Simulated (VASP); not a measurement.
# MnO₂: magnetic anisotropy, by functional

MnO₂, Pnnm (no. 58), 6 atoms in the cell.

| Functional | Largest energy difference between the axes (meV per magnetic atom) | Spin moment (muB per cell) |
|---|---|---|
| PBE | 0.11 | 0.00 |
| LDA | 0.09 | 0.00 |

Limits: Only antiparallel moments were run, and another order may be the real one; the mesh and smearing weren't varied, so small differences aren't settled; the dipole interaction of the moments (shape anisotropy) isn't included.

## Input of the first row

INCAR.step1:
```
SYSTEM = MnO2
  ALGO = Normal
  EDIFF = 1E-8
  ENCUT = 450
  GGA = PE
  GGA_COMPAT = .FALSE.
  ISMEAR = 0
  ISPIN = 2
  ISYM = 2
  LASPH = .TRUE.
  LCHARG = .TRUE.
  LMAXMIX = 4
  LORBIT = 11
  LREAL = .FALSE.
  LWAVE = .FALSE.
  MAGMOM = 5 -5 0 0 0 0
  NBANDS = 37
  NELM = 200
  PREC = Accurate
  SIGMA = 0.05
```

INCAR.step2, as INCAR.step1 but for:
```
- ISPIN = 2
- LCHARG = .TRUE.
- MAGMOM = 5 -5 0 0 0 0
- NBANDS = 37
+ ICHARG = 11
+ LCHARG = .FALSE.
+ LORBMOM = .TRUE.
+ LSORBIT = .TRUE.
+ MAGMOM = 0 0 5 0 0 -5 0 0 0 0 0 0 0 0 0 0 0 0
+ NBANDS = 74
+ SAXIS = 0 0 1
```

INCAR.step3, as INCAR.step2 but for:
```
- SAXIS = 0 0 1
+ SAXIS = 1 0 0
```

INCAR.step4 changes the same tag again: SAXIS = 0 1 0.

KPOINTS:
```
k-points
0
Gamma
  6 6 8
```

POSCAR:
```
MnO2
1.0
    4.3305759700      0.0000000000      0.0000000000
    0.0000000000      4.4623126700      0.0000000000
    0.0000000000      0.0000000000      2.8624768000
Mn O
2 4
Direct
    0.5000000000      0.5000000000      0.5000000000
    0.0000000000      0.0000000000      0.0000000000
    0.2139923600      0.8229626700      0.5000000000
    0.2860076400      0.3229626700      0.0000000000
    0.7139923600      0.6770373300      0.0000000000
    0.7860076400      0.1770373300      0.5000000000
```

Commands (each step's output is kept before the next begins):
```
cat potpaw_PBE.64/Mn_pv/POTCAR potpaw_PBE.64/O/POTCAR > POTCAR
cp INCAR.step1 INCAR
mpirun -np 4 vasp_std > vasp.out
cp INCAR.step2 INCAR
mpirun -np 4 vasp_ncl > vasp.out
cp INCAR.step3 INCAR
mpirun -np 4 vasp_ncl > vasp.out
cp INCAR.step4 INCAR
mpirun -np 4 vasp_ncl > vasp.out
```

Changes of the last row against the first:
```
(all steps)
- GGA = PE
+ GGA = CA
+ VOSKOWN = 1
- cat potpaw_PBE.64/Mn_pv/POTCAR potpaw_PBE.64/O/POTCAR > POTCAR
+ cat potpaw_LDA.64/Mn_pv/POTCAR potpaw_LDA.64/O/POTCAR > POTCAR
```

VASP 6.6.1 took 794 s on 4 cores (AMD EPYC 7R43 (Zen 3)), a shared host.
